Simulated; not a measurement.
# Structure search for AlB3P4

All numbers below come from DFT PBE, scalar-relativistic, plane waves, PAW. Settings: cutoff 420 eV, Γ-centred meshes spaced at most about 0.3 Å⁻¹, and about 0.25 Å⁻¹ or finer for metals (2π included), Gaussian smearing. No spin polarisation.

The zero of energy is the elements' standard structures at the same level; no fitted shifts are applied. The references include black phosphorus.

All energies are static (0 K, no zero-point motion). The comparison covers the computed candidates alone. Kohn–Sham gaps at this level usually fall short of measured ones. The reference form of P is held partly by dispersion forces, which this level lacks.

Invented guesses were relaxed alike, and ends that match in structure were merged. ΔE counts from the first row. Coordination counts P atoms around Al and B (those within 1.25 times the shortest such distance or 1.15 times the sum of covalent radii). The ends were matched against large subsets of the Crystallography Open Database and the Materials Project, so a missing match doesn't prove that a structure is unreported.

| # | reached from | type and space group | atoms | Å³/atom | coordination | ΔE (meV/atom) | gap on mesh (eV) | in databases |
| --- | --- | --- | --- | --- | --- | --- | --- | --- |
| 1 | Al and B ordered on zinc blende sites | P-4m2 (No. 115) | 8 | 13.8 | Al 4, B 4 | 0 | 0.52 | no match |
| 2 | Al and B ordered on zinc blende sites | I-42m (No. 121) | 8 | 13.8 | Al 4, B 4 | 21 | 0.92 | no match |
| 3 | Al and B ordered on wurtzite sites | P3m1 (No. 156) | 8 | 13.8 | Al 4, B 4 | 50 | 0.00 | no match |
| 4 | Al and B ordered on zinc blende sites | P-43m (No. 215) | 8 | 14.0 | Al 4, B 4 | 83 | 0.96 | no match |

The lowest: Space group P-4m2 (No. 115), tetragonal, a = 3.345 Å, c = 9.837 Å. Al has 4 P at 2.30 Å; B on a site of symmetry 2mm is surrounded by 4 P at 2.00–2.01 Å; B on a site of symmetry -4m2 is surrounded by 4 P at 2.01 Å; P on its first site is surrounded by 2 B at 2.00 Å and 2 Al at 2.30 Å; P on its second site has 4 B at 2.01 Å. Its energy over the elements is −0.305 eV/atom. Whether it is stable depends on the other phases of the system, which aren't compared here. An observed structure of this formula, if there is one, may be missing.

```
CELL_PARAMETERS angstrom
3.34535 0.00000 0.00000
0.00000 3.34535 0.00000
0.00000 0.00000 9.83748
ATOMIC_POSITIONS crystal
Al 0.50000 0.50000 0.00000
B 0.00000 0.00000 0.72733
B 0.00000 0.00000 0.27267
B 0.50000 0.50000 0.50000
P 0.50000 0.00000 0.16077
P 0.00000 0.50000 0.38637
P 0.50000 0.00000 0.61363
P 0.00000 0.50000 0.83923
```

The second: Space group I-42m (No. 121), tetragonal, a = 4.810 Å, c = 9.561 Å. Al is surrounded by 4 P at 2.28 Å; B on a site of symmetry -42m is surrounded by 4 P at 1.99 Å; B on a site of symmetry -4 is surrounded by 4 P at 2.04 Å; P is surrounded by 3 B at 1.99–2.04 Å and 1 Al at 2.28 Å. Counting P atoms around Al and B, the first and the second both have Al 4, B 4. Cells relaxed within their symmetry can be saddle points.

```
Al B P
1.0
    -2.40506    2.40506    4.78072
     2.40506   -2.40506    4.78072
     2.40506    2.40506   -4.78072
Al B P
1 3 4
Direct
  0.00000 0.00000 0.00000
  0.50000 0.50000 0.00000
  0.25000 0.75000 0.50000
  0.75000 0.25000 0.50000
  0.58819 0.58819 0.44550
  0.14269 0.14269 0.55449
  0.85732 0.41181 0.00000
  0.41181 0.85732 0.00000
```

Some structure types and database cells were kept out of the candidates from the start, so a known form may be missing.
